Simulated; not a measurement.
All numbers below come from an electronic-structure code, DFT PBE, scalar-relativistic, plane waves, PAW. All cells share a 420 eV cutoff and Γ-centred k meshes spaced at most about 0.3 Å⁻¹ (about 0.25 or finer for metals, 2π included). No spin polarisation.

All energies are static (0 K, no zero-point motion).

**Question.** Order these relaxed structures of B3Rh by energy, lowest first, with the energy over the lowest of them.
1.

```xyz
4
Lattice="3.0511 0.0000 0.0000 -1.5255 2.6423 0.0000 0.0000 0.0000 4.3447" Properties=species:S:1:pos:R:3 pbc="T T T"
B     0.0000    1.7615    0.0000
B     1.5255    0.8808    0.0000
B     0.0000    0.0000    0.0000
Rh    0.0000    0.0000    2.1724
```

2.

```xyz
4
Lattice="3.1925 0.0000 0.0000 0.0000 3.1925 0.0000 0.0000 0.0000 3.1925" Properties=species:S:1:pos:R:3 pbc="T T T"
B     1.5962    0.0000    1.5962
B     0.0000    1.5962    1.5962
B     1.5962    1.5962    0.0000
Rh    0.0000    0.0000    0.0000
```

**Answer.** 1 (0 meV/atom), 2 (219 meV/atom). Forms: cell 1 P6/mmm; cell 2 Cu3Au (L1_2) type, Pm-3m. Counting B atoms around Rh (those within 1.25 times the shortest such distance or 1.15 times the sum of covalent radii): cell 1 has Rh 2; cell 2 has Rh 12. Cell 1 holds B–B nets (shortest 1.76 Å); in cell 2 the shortest B–B distance is 2.26 Å. Both come from invented guesses. The lowest form computed isn't among them: it has space group P-6m2 (No. 187), 8.4 Å³/atom and lies 0.76 eV/atom below the best shown. Even the lowest of the cells shown lies +0.65 eV/atom against the elements.

Cells relaxed within their symmetry can be saddle points. Some structure types and database cells were kept out of the candidates from the start, so a known form may be missing.
